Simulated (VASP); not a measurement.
**Results of a VASP single-point calculation on Be2C (antifluorite)**

POSCAR

```
C  Be
 1.0000000000000000
     0.0000000000000000    2.1604856385051030    2.1604856385051030
     2.1604856385051030    0.0000000000000000    2.1604856385051030
     2.1604856385051030    2.1604856385051030   -0.0000000000000000
 C   Be
   1   2
Cartesian
 -0.0000000000000000  0.0000000000000000 -0.0000000000000000
  1.0802428192525513  1.0802428192525513  1.0802428192525513
  3.2407284577576547  3.2407284577576547  3.2407284577576547
```

```
gap between bands v and c : 1.16 eV
least direct gap          : 4.14 eV
```

Band v is the last that the valence electrons fill when counted band by band, and c is the next. Levels in eV from the top of v:

```csv
point,v−1,v,c,c+1
Γ,0.00,0.00,4.14,4.14
X,-4.75,-4.75,1.16,5.76
K,-6.31,-4.01,3.31,8.33
L,-1.84,-1.84,5.02,5.02
W,-5.93,-5.93,5.73,8.17
```

**Question.** Which of these levels of theory gave these results?
A. r²SCAN
B. LDA
C. PBE0
D. PBE with spin–orbit coupling
E. PBE
F. PBEsol
G. HSE06

**Answer.** E.

The INCAR was:

```
IBRION = -1
ISIF = 2
NSW = 0
NBANDS = 11
SIGMA = 0.02
ENCUT = 520
LREAL = .FALSE.
EDIFF = 1E-7
GGA = PE
LWAVE = .FALSE.
LASPH = .TRUE.
NELM = 120
ISMEAR = -1
LCHARG = .FALSE.
PREC = Accurate
```

A run of the PBE single point behind this (3 atoms in its input) took 6.8 s (wall time) on one MPI rank of Intel Xeon Platinum 8488C. Command: `mpirun -np 1 vasp_std`. The host was shared with other jobs, which can slow a run.
